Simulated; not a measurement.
Method: DFT PBE, scalar-relativistic, plane waves, PAW. Settings: cutoff 420 eV, Γ-centred meshes spaced at most about 0.3 Å⁻¹, and about 0.25 Å⁻¹ or finer for metals (2π included), Gaussian smearing. No spin polarisation.

Temperature and zero-point effects are left out.

Problem. Which of these relaxed structures of Ta4Ge3 is the lowest in energy?
A.

```
Ta Ge
1.0
    -3.92441    3.92441    3.92441
     3.92441   -3.92441    3.92441
     3.92441    3.92441   -3.92441
Ta Ge
8 6
Direct
  0.84053 0.50000 0.00000
  0.50000 0.00000 0.34053
  0.50000 0.00000 0.84053
  0.00000 0.34053 0.50000
  0.65947 0.65947 0.65947
  0.00000 0.84053 0.50000
  0.34053 0.50000 0.00000
  0.15947 0.15947 0.15947
  0.12500 0.75000 0.87500
  0.87500 0.12500 0.75000
  0.75000 0.87500 0.12500
  0.25000 0.62500 0.37500
  0.62500 0.37500 0.25000
  0.37500 0.25000 0.62500
```

B.

```
Ta Ge
1.0
     7.48429    0.00000    0.00000
    -3.74214    6.48158    0.00000
     0.00000    0.00000    5.18609
Ta Ge
8 6
Direct
  0.75941 0.77299 0.25000
  0.01358 0.24059 0.25000
  0.22701 0.98642 0.25000
  0.33333 0.66667 0.00000
  0.33333 0.66667 0.50000
  0.22701 0.24059 0.75000
  0.75941 0.98642 0.75000
  0.01358 0.77299 0.75000
  0.96495 0.57330 0.25000
  0.42669 0.39165 0.25000
  0.60835 0.03505 0.25000
  0.42669 0.03505 0.75000
  0.60835 0.57330 0.75000
  0.96495 0.39165 0.75000
```

Solution. A. The other, B, lies 39 meV/atom higher. Forms: A I-43d; B P-6c2. Counting Ge atoms around Ta (those within 1.25 times the shortest such distance or 1.15 times the sum of covalent radii; a slash parts the counts of unlike sites): A has Ta 6; B has Ta 5/6. Both come from invented guesses.

Spin–orbit coupling, which can matter for Ta, is left out. Cells relaxed within their symmetry can be saddle points. Some candidate types were left out of the draw beforehand, so a known form may be missing.
